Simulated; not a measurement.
## Lattice dynamics at Γ of SnGe3O8 (tetragonal HfO2 sites, Pmm2)

Perturbation theory with PBEsol on the PBEsol cell, ground state and force constants on a 6×4×4 mesh. Simulation only: spin-unpolarised, and no claim that this is the phase found in nature.

The symmetry is Pmm2 (No. 25, orthorhombic); conventional cell a = 3.705 Å, b = 5.973 Å, c = 5.934 Å, 10.94 Å³ an atom. Ge has 6 O at 1.77–2.10 Å; Ge has 6 O at 1.78–2.16 Å; O has 1 Ge at 1.77 Å and 1 Sn at 1.93 Å; O has 2 Ge at 1.78 Å; O has 4 Ge at 1.95–2.16 Å; O has 3 Ge at 1.96–2.10 Å and 1 Sn at 2.33 Å; Sn has 6 O at 1.93–2.33 Å; O has 2 Ge at 1.82 Å (further sites aren't listed).

```
CELL_PARAMETERS angstrom
3.70527 0.00000 0.00000
0.00000 5.97268 0.00000
0.00000 0.00000 5.93405
ATOMIC_POSITIONS crystal
Ge 0.50000 0.00000 0.57466
Ge 0.00000 0.75289 0.94129
O 0.50000 0.77813 0.37607
O 0.00000 0.00000 0.10928
O 0.00000 0.00000 0.67557
O 0.50000 0.75964 0.83322
Sn 0.50000 0.50000 0.54046
Ge 0.00000 0.24711 0.94129
O 0.50000 0.22187 0.37607
O 0.00000 0.50000 0.11230
O 0.00000 0.50000 0.68656
O 0.50000 0.24036 0.83322
```

Optical modes without the longitudinal term:

| ω (cm⁻¹) | degeneracy | IR intensity, summed over the level ((D/Å)²/amu) |
| --- | --- | --- |
| 68 | 1 | 1.83 |
| 120 | 1 | 0.09 |
| 123 | 1 | 0.45 |
| 138 | 1 | 0.00 |
| 143 | 1 | 0.00 |
| 163 | 1 | 0.92 |
| 164 | 1 | 28.19 |
| 210 | 1 | 0.00 |
| 212 | 1 | 20.81 |
| 228 | 1 | 0.00 |
| 260 | 1 | 1.22 |
| 262 | 1 | 1.92 |
| 273 | 1 | 3.10 |
| 274 | 1 | 0.08 |
| 320 | 1 | 0.10 |
| 363 | 1 | 0.90 |
| 365 | 1 | 0.00 |
| 435 | 1 | 48.53 |
| 442 | 1 | 2.09 |
| 474 | 1 | 35.91 |
| 493 | 1 | 0.09 |
| 514 | 1 | 0.25 |
| 558 | 1 | 0.00 |
| 587 | 1 | 2.77 |
| 609 | 1 | 1.50 |
| 613 | 1 | 2.72 |
| 639 | 1 | 1.25 |
| 650 | 1 | 24.53 |
| 661 | 1 | 0.01 |
| 717 | 1 | 14.50 |
| 724 | 1 | 1.37 |
| 742 | 1 | 3.24 |
| 793 | 1 | 0.23 |

All optical modes at Γ are real, from 68 to 793 cm⁻¹ without the longitudinal term; this says nothing of other wave vectors. With the long-range field the highest mode reaches 811 cm⁻¹. The program warns that the force constants, and all that is formed from them, aren't settled on this k mesh. Of the real levels 28 are infrared active, the strongest at 435 cm⁻¹.

The clamped-ion dielectric constant comes out as 4.51, 4.81 and 4.05 along x, y and z. With the ions relaxed, ε⁰ is 18.1, 30.2 and 7.5 along x, y and z. Born charges, averaged over directions: Ge +3.88 to +3.95, O -2.24 to -1.62, Sn +3.89 e. The program notes that the ground state's band table doesn't vouch for all the bands that the response reads.

For comparison, on the r2SCAN cell the mean ε∞ is 4.02 with r2SCAN (ground state on 6×4×4; least gap 2.44 eV in its run on 8×4×4 and the special points).

No spin-orbit coupling is included; it can move band edges with weight on the heavy atoms by tenths of an eV.

Run times: 7 timed runs behind this took 8.2 s to 2.2 min of wall time each (median 61 s), on one NVIDIA H100 GPU, with 2 threads of AMD EPYC 7R13 (Zen 3). For example: PBE band structure (12 atoms), 8.2 s; r2SCAN single point (12 atoms), 8.8 s; r2SCAN relaxation (12 atoms), 45 s; PBEsol phonon run, 72 s; PBEsol relaxation (12 atoms), 78 s; PBE relaxation (12 atoms), 2.2 min. The times give a sense of scale, and aren't a controlled comparison. The hosts were shared, and the program was a development build.
